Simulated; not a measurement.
Level: PBE, no spin polarisation; 420 eV; 8×8×8 Γ-centred mesh; fermi-dirac occupations (width 0.1 eV); the program, fixed geometry.

Computed maps in the lattice plane spanned by b (left to right, 4.03 Å, 12 points from zero) and c (bottom to top, 4.03 Å, 12 points from zero), 90° apart, at height 0.000 along a. The fields are smooth PAW ones with compensation charges, not the true ones near nuclei.

Valence density. Digits on a logarithmic scale: 0 up to 0.03 e/Å³, each further digit a factor of 1.6, 9 from 1.3 e/Å³ up:
```
999644444699
997544544579
765555555556
444555455544
444553235544
445542224554
444553235544
444555455544
765555555556
997544544579
999644444699
999744444799
```

ELF. Ten even steps from '0' (0.02) to '9' (0.83):
```
899313531399
996126762169
431257875213
012564246521
336740004763
457820102875
336740004763
012564246521
431257875213
996126762169
899313531399
389403430498
```

Question: The cell is YAl3. Which atoms lie within 0.2 Å of this plane, and where (fractions of b and c)?

Answer: Al at (0.50, 0.50), Y at (0.00, 0.00). The whole cell:
```
CELL_PARAMETERS angstrom
4.03144 0.00000 0.00000
0.00000 4.03144 0.00000
0.00000 0.00000 4.03144
ATOMIC_POSITIONS crystal
Al 0.00000 0.50000 0.50000
Al 0.50000 0.00000 0.50000
Al 0.50000 0.50000 0.00000
Y 0.00000 0.00000 0.00000
```

Origin: a known structure type with other elements, at an estimated volume, so it need not be a known compound. Caveats: atoms or cell far from equilibrium.

Cost: the run behind this (4 atoms in its input) took 15 s (wall time) on one thread (processor not recorded). The program was a development build.
